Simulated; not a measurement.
Input

```yaml
crystal:
  lattice:
    - [2.4988818069, 0.0, 0.0]
    - [-1.2494409034, 2.1640951258, 0.0]
    - [0.0, 0.0, 4.1607094855]
  atoms:
    - { symbol: C, position: [0.3333333333, 0.6666666667, 0.0627973083] }
    - { symbol: C, position: [0.6666666667, 0.3333333333, 0.5627973083] }
    - { symbol: C, position: [0.3333333333, 0.6666666667, 0.4372026917] }
    - { symbol: C, position: [0.6666666667, 0.3333333333, 0.9372026917] }
hamiltonian:
  xc: pbesol
  pseudopotentials:
    kind: paw
    paw:
      C: "pseudopotentials/C.paw"
basis:
  ecutwfc: 420
  fft_grid_basis: typed
kpoints:
  mp_grid: { grid: [13, 13, 7], shift: [0, 0, 0] }
magnetization:
  spin_polarized: false
scf:
  occupations: { method: fermi_dirac, width: 0.05 }
  lower_state_search: "off"
output:
  stress: true
  write_density: true
  write_potential: true
  elf: true
  volumetric_format: npy
```

Terminal output

```
Warning: the record states the generating functional pbe (its physics header spells it `PBE`), which answers neither for hamiltonian.xc's functional nor for the pbesol family's — results may be inconsistent (PPs are generated against a specific XC)
Engine: dft, x86_64-unknown-linux-gnu
Pseudopotentials: kind: paw
Pseudopotential: C, paw, valence charge 4, recommended cutoff 420 eV (normal) 
Functional definition: PBEsol
  exchange = pbesol_x
  correlation = pbesol_c
Crystal: 4 atoms, lattice volume = 22.500 Å³
Basis set: ecut = 420 eV, 415 PW (Γ)
Bands: 12, of which v1, the nominal top of the filled ones, is band 8 counted from 1 (7 counted from 0)
Symmetry: 24 space group operations
Space group: P63/mmc (ITA 194), of the structure as read, at distance tolerance 2.8e-5 Å
k-points: 84 of 1183
Non-local potential: C, projectors of the file, l = 0: 2, l = 1: 2, l = 2: 1
PAW form: soft (Blöchl's): semilocal exchange-correlation on the pseudo side does not see the compensation charge
PAW frozen core: C, regenerated for the run's functional, and the local potential with it (the file was generated under x = pbe(κ = 0.804, μ = 0.2195149727645171), c = pbe(β = 0.06672455060314922))
PAW one-centre angular grid: C, 110 points (default); XC on 64 Gauss nodes
Initial density: superposition of atomic densities (neutral atoms: chi_scale 0, normalization atom), corrected by the library's trained network
Initial wavefunctions: pseudopotential atomic-orbital guess
Functional: x = pbesol(κ = 0.804, μ = 0.12345679012345678), c = pbesol(β = 0.046)
SCF iter   1: F=—  HF=-986.581753 eV  |F-HF|=—  |Δ(HF+E_count)|=         —  Δρ=8.69e-3  dr2=1.23e-2  ethr=1.77e-3  ⟨swp⟩=5.7  Hψ=5939  notcnv=0
SCF iter   2: F=—  HF=-986.577311 eV  |F-HF|=—  |Δ(HF+E_count)|=   4.44e-3  Δρ=3.18e-3  dr2=1.50e-3  ethr=7.66e-5  ⟨swp⟩=2.1  Hψ=2025  notcnv=0
SCF iter   3: F=—  HF=-986.576789 eV  |F-HF|=—  |Δ(HF+E_count)|=   5.22e-4  Δρ=3.38e-4  dr2=6.93e-6  ethr=9.38e-6  ⟨swp⟩=2.8  Hψ=1765  notcnv=0
SCF iter   4: F=—  HF=-986.576791 eV  |F-HF|=—  |Δ(HF+E_count)|=   1.71e-6  Δρ=2.84e-5  dr2=1.36e-7  ethr=4.33e-8  ⟨swp⟩=1.5  Hψ=1128  notcnv=0
iter 5 did not close the SCF: its close was put off for the readings that it lacked (scf_convergence_deferred on its scf_iter line)
SCF iter   5: F=-986.576790 eV  HF=-986.576790 eV  |F-HF|=1.50e-9  |Δ(HF+E_count)|=   5.11e-8  Δρ=6.45e-6  dr2=4.45e-9  ethr=8.52e-10  ⟨swp⟩=2.7  Hψ=1741  notcnv=0
SCF iter   6: F=-986.576790 eV  HF=-986.576790 eV  |F-HF|=1.06e-11  |Δ(HF+E_count)|=  9.91e-10  Δρ=4.86e-7  dr2=1.36e-11  ethr=2.78e-11  ⟨swp⟩=4.6  Hψ=5040  notcnv=0
SCF 1 converged in 6 iterations: F = -986.576790 eV  dr2 = 1.36e-11
SCF converged after 6 iterations
Free energy (F): -986.576790 eV
Harris-Foulkes:  -986.576790 eV  (|F-HF|=1.06e-11)
Internal energy: -986.576790 eV  (E = F + TS)
E sigma→0 (E₀):  -986.576790 eV
Fermi energy:    15.306239 eV
--- Per-component energies (eV) ---
  E_band       = 70.154361
  E_kinetic    = 369.056979
  E_local      = -243.893845  (includes V_loc(G=0)·N_el)
  E_nonlocal   = 107.049285
  E_hartree    = 53.250400
  E_xc         = -193.806290
  E_vxc        = -241.346511  (∫ρ·V_xc dr)
  E_paw        = -381.402315  (= ΣΔE_a)
  E_vpaw       = -27.212376  (= ΣTr[D̂ρ^β])
  E_aug_tail   = 0.000035  (compensation charges beyond the density's cutoff)
  E_ewald      = -696.915441
  E_core_change = 0.084402  (= ΣΔE_core)
  E_smearing   = -0.000000  (= −TS)
  E_closure    = 0.000000  (closes the sum)
  Σ components = -986.576790   (vs F -986.576790, Δ=0.00e0)
--- Stress (GPa, compression-positive) ---
       -0.031392      -0.000000       0.000000
        0.000000      -0.031392       0.000000
        0.000000       0.000000       0.050389
  P = ⅓ Tr σ = -0.0041 GPa (-0.041 kbar)
--- Band table (eV; the first three rows and the last of 84) ---
  k-point 0: bands = ["-8.2155", "-2.5444", "-0.1533", "10.6109", "10.6109", "13.2325", "13.7399", "13.7399", "18.6660", "18.6660", "19.0445", "21.9381"]
  k-point 1: bands = ["-8.0766", "-3.4671", "1.0058", "10.7203", "10.7203", "12.3047", "13.4912", "13.4912", "18.9341", "18.9341", "19.5678", "21.9098"]
  k-point 2: bands = ["-7.6610", "-4.8247", "3.0633", "10.2506", "11.0412", "11.0412", "12.8980", "12.8980", "19.6091", "19.6091", "20.4696", "21.8078"]
  k-point 83: bands = ["-0.6123", "0.0507", "1.1549", "1.7978", "3.8273", "4.6750", "9.0684", "9.3720", "21.0994", "21.1335", "21.8296", "24.0226"]
```

Timing: the PBEsol equation of state behind this (4 atoms in its input) took 1.5 s of wall time on 2 threads of Intel Xeon Platinum 8488C (Sapphire Rapids). The host was shared, so the time is rough. The program was a development build.
